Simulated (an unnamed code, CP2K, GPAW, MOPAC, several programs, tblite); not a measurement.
## AlBP2 (ordering on zincblende) from semi-empirical methods to plane-wave DFT

AlBP2, ordered on the zincblende lattice (R3m) with 4 atoms a cell, relaxed with r2SCAN in the unnamed code, was computed with several methods. It is trigonal, R3m (No. 160); a = 3.529 Å, c = 17.851 Å in the conventional setting, 16.05 Å³ an atom. B is surrounded by 4 P at 1.97–2.13 Å; Al is surrounded by 4 P at 2.26–2.37 Å; P is surrounded by 3 B at 2.13 Å and 1 Al at 2.37 Å; P is surrounded by 1 B at 1.97 Å and 3 Al at 2.26 Å. No spin polarisation and no zero-point or thermal motion; the cell was built from a prototype and may be hypothetical.

```
CELL_PARAMETERS angstrom
1.76468 1.01884 5.95041
-1.76468 1.01884 5.95041
0.00000 -2.03768 5.95041
ATOMIC_POSITIONS crystal
B 0.99794 0.99794 0.99794
Al 0.49873 0.49873 0.49873
P 0.36594 0.36594 0.36594
P 0.88739 0.88739 0.88739
```

Gaps and times are for a single point on this cell; volume and bulk modulus come from each method's own relaxation or energy curve at fixed shape, which is too stiff where a cell has free coordinates or axes. Times are rough, from shared hosts (Arm Neoverse V2), and each method has its own mesh and cell size. A dagger marks a closed or tiny gap in a crystal that DFT finds insulating: a failure of the method or a wrong SCF state. A double dagger marks a value from a curve with shape and coordinates held. PM6 (MOPAC), PM7 (MOPAC), GFN1-xTB (tblite), GFN2-xTB (tblite) treat a cluster of cells at its zone centre, which samples few k points: where these miss a band edge, the gap comes out too large for that reason alone. Gaps from k meshes are read at a limited set of points (mesh, symmetry points, PBE's band edges), so each method's own least gap may be somewhat smaller. xTB and the PM methods were fitted mostly to molecules, and can miss a solid's gap by electronvolts. Minimal bases can be far off for gaps. GLLB-SC's gap includes the derivative discontinuity. d marks a direct gap, i an indirect one (no mark: not told apart), a dash a value that wasn't computed or didn't pass its checks.

```
                              method              kind  gap (eV)  own volume (Å³/atom)  bulk modulus (GPa)  atoms computed  processor time
light PBE (260 eV and a coarse mesh)  light plane-wave    0.62 i                     –                   –               4           1.1 s
                                 PBE         semilocal    0.61 i                 16.19                110‡               4           7.6 s
                   GFN1-xTB (tblite)     tight binding     0.00†                17.00‡                100‡             108
                   GFN2-xTB (tblite)     tight binding      1.88                16.64‡                106‡             108
              PBE/single zeta (GPAW)       small basis    1.82 i                     –                   –               4
                              r2SCAN         semilocal    0.86 i                 16.05                117‡               4            17 s
                      PBE/SZV (CP2K)       small basis    2.85 i                17.14‡                106‡               4
                         PM7 (MOPAC)    semi-empirical      5.10                     –                   –             108
                     PBE/DZVP (CP2K)       small basis    0.60 i                16.23‡                109‡               4
                         PM6 (MOPAC)    semi-empirical      5.56                     –                   –             108
                      GLLB-SC (GPAW)   model potential      1.22                     –                   –               4
```

Against r2SCAN (0.86 eV) and with closed or daggered gaps left aside, the nearest gap at the points sampled is that of light PBE (260 eV and a coarse mesh) (-0.24 eV) and the farthest that of PM6 (MOPAC) (+4.70 eV). r2SCAN is only a yardstick of convenience: semilocal gaps usually lie below measured ones, which GLLB-SC and hybrids aim to mend.

Volumes against r2SCAN's: PBE +0.9 %.
